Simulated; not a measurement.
Input

```yaml
crystal:
  lattice:
    - [2.6828840546, 0.0, 0.0]
    - [0.0, 2.6828840546, 0.0]
    - [0.0, 0.0, 2.6828840546]
  atoms:
    - { symbol: Au, position: [0.0, 0.0, 0.0] }
hamiltonian:
  xc: r2scan
  pseudopotentials:
    kind: paw
    paw:
      Au: "pseudopotentials/Au.paw"
basis:
  ecutwfc: 500
  fft_grid_basis: typed
kpoints:
  mp_grid: { grid: [13, 13, 13], shift: [0, 0, 0] }
magnetization:
  spin_polarized: false
scf:
  occupations: { method: fermi_dirac, width: 0.1 }
  lower_state_search: "off"
output:
  stress: true
```

Terminal output

```
Engine: dft, x86_64-unknown-linux-gnu
Pseudopotentials: kind: paw
Pseudopotential: Au, paw, valence charge 19, recommended cutoff 500 eV (meta_gga) 
Functional definition: r2SCAN
  parameter k0 = 0.174
  parameter k1 = 0.065
  parameter a1 = 4.9479
  exchange = r2scan_x(k0 = k0, k1 = k1, a1 = a1)
  correlation = r2scan_c
Crystal: 1 atoms, lattice volume = 19.311 Å³
Basis set: ecut = 500 eV, 461 PW (Γ), exchange–correlation on 80×80×80 points (64 copies of the dense FFT grid, shifted against one another)
Bands: 14, of which v1, the nominal top of the filled ones, is band 10 counted from 1 (9 counted from 0)
Symmetry: 48 space group operations
Space group: Pm-3m (ITA 221), of the structure as read, at distance tolerance 2.7e-5 Å
k-points: 84 of 2197
Non-local potential: Au, projectors of the file, l = 0: 3, l = 1: 2, l = 2: 2, l = 3: 1
PAW form: soft (Blöchl's): semilocal exchange-correlation on the pseudo side does not see the compensation charge
PAW frozen core: Au, regenerated for the run's functional (the file was generated under x = pbe(κ = 0.804, μ = 0.2195149727645171), c = pbe(β = 0.06672455060314922))
PAW one-centre angular grid: Au, 590 points (default); XC on 160 Gauss nodes
Initial density: superposition of atomic densities (neutral atoms: chi_scale 0, normalization atom), corrected by the library's trained network
Initial wavefunctions: pseudopotential atomic-orbital guess
Functional: x = r2scan, c = r2scan; τ floored in thin density (d = 2e-4 eV/Å³)
SCF iter   1: F=-13163.289305 eV  HF=-13163.327657 eV  |F-HF|=3.84e-2  |Δ(HF+E_count)|=         —  Δρ=1.72e-2  dr2=5.75e-2  dr2_τ=9.06e-3  ethr=1.77e-3  ⟨swp⟩=5.2  Hψ=6493  notcnv=0
SCF iter   2: F=-13163.314053 eV  HF=-13163.317639 eV  |F-HF|=3.59e-3  |Δ(HF+E_count)|=   1.00e-2  Δρ=6.53e-3  dr2=5.00e-3  dr2_τ=3.45e-3  ethr=3.03e-4  ⟨swp⟩=2.6  Hψ=3046  notcnv=0  defer=15
SCF iter   3: F=-13163.316546 eV  HF=-13163.316562 eV  |F-HF|=1.67e-5  |Δ(HF+E_count)|=   1.08e-3  Δρ=2.42e-3  dr2=3.62e-4  dr2_τ=7.36e-5  ethr=2.63e-5  ⟨swp⟩=2.4  Hψ=2109  notcnv=0  defer=15
SCF iter   4: F=-13163.316573 eV  HF=-13163.316579 eV  |F-HF|=6.18e-6  |Δ(HF+E_count)|=   1.67e-5  Δρ=2.28e-4  dr2=1.17e-5  dr2_τ=7.65e-7  ethr=1.91e-6  ⟨swp⟩=2.2  Hψ=1874  notcnv=0  defer=15
SCF iter   5: F=-13163.316568 eV  HF=-13163.316569 eV  |F-HF|=5.22e-7  |Δ(HF+E_count)|=   1.03e-5  Δρ=9.50e-5  dr2=1.70e-6  dr2_τ=7.93e-8  ethr=6.15e-8  ⟨swp⟩=1.8  Hψ=1433  notcnv=0  defer=15
SCF iter   6: F=-13163.316569 eV  HF=-13163.316569 eV  |F-HF|=8.19e-11  |Δ(HF+E_count)|=   1.90e-8  Δρ=5.10e-6  dr2=2.54e-9  dr2_τ=5.72e-10  ethr=5.26e-10  ⟨swp⟩=3.2  Hψ=4624  notcnv=0
SCF 1 converged in 6 iterations: F = -13163.316569 eV  dr2 = 2.54e-9
SCF converged after 6 iterations
Free energy (F): -13163.316569 eV
Harris-Foulkes:  -13163.316569 eV  (|F-HF|=8.19e-11)
Internal energy: -13163.307240 eV  (E = F + TS)
E sigma→0 (E₀):  -13163.311905 eV
Entropy (-TS):   -0.009328 eV (-9.328 meV/atom)
Fermi energy:    16.880954 eV
--- Per-component energies (eV) ---
  E_band       = -282.609956
  E_kinetic    = 606.364060
  E_local      = -1990.481375  (includes V_loc(G=0)·N_el)
  E_nonlocal   = 75.281299
  E_hartree    = 843.905019
  E_xc         = -218.302339
  E_vxc        = -307.175448  (∫ρ·V_xc dr)
  E_paw        = -9731.169007  (= ΣΔE_a)
  E_vpaw       = -375.462418  (= ΣTr[D̂ρ^β])
  E_aug_tail   = 0.000741  (compensation charges beyond the density's cutoff)
  E_vtau       = 21.053786  (kinetic-family band-sum trace: ∫τ·v_τ [+ j·A + Jᵃ·Aᵃ] dr)
  E_ewald      = -2748.729314
  E_core_change = -0.176324  (= ΣΔE_core)
  E_smearing   = -0.009328  (= −TS)
  E_closure    = 0.000000  (closes the sum)
  Σ components = -13163.316569   (vs F -13163.316569, Δ=0.00e0)
--- Stress (GPa, compression-positive) ---
        5.649881       0.000000      -0.000000
        0.000000       5.649881       0.000000
        0.000000       0.000000       5.649881
  P = ⅓ Tr σ = 5.6499 GPa (56.499 kbar)
```

Launched by

```sh
dft run input.yaml --threads 1 --pin off --max-ram 3584MiB --backend cpu --events-out ev --progress --plain --runs-dir out
```

On 1 thread of Intel(R) Xeon(R) Platinum 8259CL CPU @ 2.50GHz (Skylake/Cascade Lake) (shared host) this took about 4.3 s of wall time and 4.3 s of CPU time.
